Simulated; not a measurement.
# Co₃Si₅Ru₂: stable or not

The cell was found from a structure generator's guess, not taken from experiment.

Level of theory: DFT PBE, scalar-relativistic, plane waves, PAW. Plane waves to 420 eV, a 14×14×4 mesh through Γ for the 10-atom cell and 0.10 eV Gaussian smearing; collinear spin.

```cif
data_structure
_symmetry_space_group_name_H-M 'P4/mmm'
_symmetry_Int_Tables_number 123
_cell_length_a 2.8954
_cell_length_b 2.8954
_cell_length_c 13.7753
_cell_angle_alpha 90.000
_cell_angle_beta 90.000
_cell_angle_gamma 90.000
_cell_volume 115.48
loop_
_atom_site_label
_atom_site_type_symbol
_atom_site_symmetry_multiplicity
_atom_site_Wyckoff_symbol
_atom_site_fract_x
_atom_site_fract_y
_atom_site_fract_z
_atom_site_occupancy
Co1 Co 2 g 0.00000 0.00000 0.81012 1
Co2 Co 1 a 0.00000 0.00000 0.00000 1
Si1 Si 2 h 0.50000 0.50000 0.71522 1
Si2 Si 2 h 0.50000 0.50000 0.90510 1
Si3 Si 1 d 0.50000 0.50000 0.50000 1
Ru1 Ru 2 g 0.00000 0.00000 0.60767 1
```

Energies over the elements count from the elements' standard structures at the same level, with no fitted energy shifts.

**Question.** These tests were run: energy against the elements; phonons at Γ; elastic tensor. What do they show?

**Answer.**

```json
{"test": "energy against the elements", "result": "−0.47 eV/atom"}
{"test": "phonons at Γ", "result": "lowest optical mode 69 cm⁻¹"}
{"test": "elastic tensor", "result": "least eigenvalue 60 GPa"}
```

It fails none of these tests. Other phases of the system weren't compared here, so this isn't yet thermodynamic stability. Phonons away from Γ weren't computed.

The run for the phonons used a 14×14×4 k mesh and Fermi–Dirac smearing of 0.15 eV. The run for the elastic tensor used a 14×14×4 k mesh and Fermi–Dirac smearing of 0.15 eV.

Wall time of the runs, where recorded: PBE single point (10 atoms), 34 s; PBE cell relaxation (3 runs, 10 atoms), 1.7 to 13 min each; PBE phonon run, 32 min; PBE elastic-constant run (10 atoms), 42 min. They ran on 4 threads of AMD EPYC (Zen 3). Launch command: `dft run input.yaml --threads 4 --pin off --max-ram 8192MiB --backend cpu --events-out ev --progress --plain --runs-dir out`. The times give a sense of scale, and aren't a controlled comparison. The hosts were shared, so the times are rough. The program was a development build.
